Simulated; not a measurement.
## How far is PAW off for CsBr?

```
CELL_PARAMETERS angstrom
6.24391 0.00000 0.00000
-3.12196 5.40739 0.00000
0.00000 0.00000 7.32538
ATOMIC_POSITIONS crystal
Cs 0.33333 0.66667 0.93802
Cs 0.66667 0.33333 0.43802
Br 0.33333 0.66667 0.43798
Br 0.66667 0.33333 0.93798
```

Atom numbers follow the list: Cs1, Cs2, Br3, Br4.

The structure comes from a relaxation in the same program, started in the wurtzite type, and has space group P6_3/mmc. Whether it is a known phase or the ground state wasn't checked. The relaxation left the symmetry of that type.

No spin–orbit coupling, which matters for the heavy atoms here.

Levels of theory: DFT, PBE, PAW with the program's default frozen-core files, scalar-relativistic; DFT, PBE, all-electron PAW with datasets made for the crystal, scalar-relativistic; DFT, PBE, all-electron LAPW, scalar-relativistic.

For PAW: a Γ-centred 8×8×5 k mesh, Fermi–Dirac smearing of 0.05 eV, cutoff 420 eV, no spin polarisation. The crystal-made all-electron datasets (AE datasets) take a cutoff of 160 eV at this cell. LAPW targets a basis error of 1 meV/atom. The runs share mesh, smearing and spin set-up. Plane-wave (PAW) pressures include the program's estimate of the Pulay term.

Stress and pressure are positive in compression.

Spin–orbit coupling is left out, which moves gradients at and beside heavy atoms by some per cent and at worst by a factor of two.

Levels count from the top of the valence band.

```tsv
quantity	PAW	AE datasets	LAPW
pressure (GPa)	0.01	0.01	0.01
band gap (eV)	4.051	4.051	4.051
highest filled level at K (eV)	-0.041	-0.041	-0.041
lowest empty level at K (eV)	5.189	5.190	5.190
highest filled level at A (eV)	-0.261	-0.261	-0.261
lowest empty level at A (eV)	5.013	5.014	5.014
highest filled level at M (eV)	-0.062	-0.062	-0.062
lowest empty level at M (eV)	5.413	5.414	5.414
field gradient Vzz at Cs1 (10²¹ V/m²)	-1.65	-1.65	–
field gradient Vzz at Br3 (10²¹ V/m²)	0.20	0.20	–
```

PAW's pressure differs from the LAPW value by about 0.01 GPa or less.

Time and hardware: 3 timed runs behind this (inputs of 4 atoms) took 37 to 76 s of wall time each, on one thread of Arm Neoverse V2. Launch command: `dft run input.yaml --threads 1 --pin off --max-ram 3072MiB --backend cpu --events-out ev --progress --plain --runs-dir out`. The hosts were shared with other jobs. The program was a development build.
